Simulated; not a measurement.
# TiSi8Mo3 and its competing phases

Method: DFT PBE, scalar-relativistic, plane waves, PAW. Settings: cutoff 420 eV, Γ-centred meshes spaced at most about 0.3 Å⁻¹, and about 0.25 Å⁻¹ or finer for metals (2π included), Gaussian smearing. No spin polarisation.

Formation energies are uncorrected and refer to the elements' standard structures at the same level.

All energies are static (0 K, no zero-point motion).

The competitors are the elements and 14 reference phases of this chemical system (from databases or known types, among them Si2Mo, Si2Mo3, Si3Mo5, SiMo, SiMo3, Ti3Si, Ti5Si, Ti5Si3), relaxed at the same level; other known phases may be missing.

The candidate was reached from: Ti/Mo ordered on a cell of Si2Mo.

```
Ti Si Mo
1.0
     2.28333   -3.96424    0.00000
     2.28333    3.96424    0.00000
     0.00000    0.00000    9.10009
Ti Si Mo
1 8 3
Cartesian
  0.0000 0.0000 0.0000
  2.2833 -1.3293 0.0000
  2.2833 2.6539 6.8285
  2.2833 -1.3174 4.5500
  2.2833 2.6539 2.2716
  2.2833 1.3293 0.0000
  2.2833 -2.6539 6.8285
  2.2833 1.3174 4.5500
  2.2833 -2.6539 2.2716
  2.2833 0.0000 6.8197
  0.0000 0.0000 4.5500
  2.2833 0.0000 2.2804
```

Question: Is it stable, and against what?

Answer: Not stable. Its formation energy is -0.471 eV/atom. The lowest competing mixture at this composition is this:

| phase | space group | source | share of atoms | ΔE_f (eV/atom) |
| --- | --- | --- | --- | --- |
| Si2Mo | I4/mmm (No. 139) | COD | 0.7500 | -0.494 |
| TiSi2 | Cmcm (No. 63) | Materials Project | 0.2500 | -0.566 |

The mixture lies at -0.512 eV/atom, and the candidate lies 41 meV/atom above it. The candidate matches no cell in the subsets of the Crystallography Open Database and the Materials Project at hand. Such a margin is small enough for a metastable phase. Whether it is a true minimum wasn't tested by phonons.
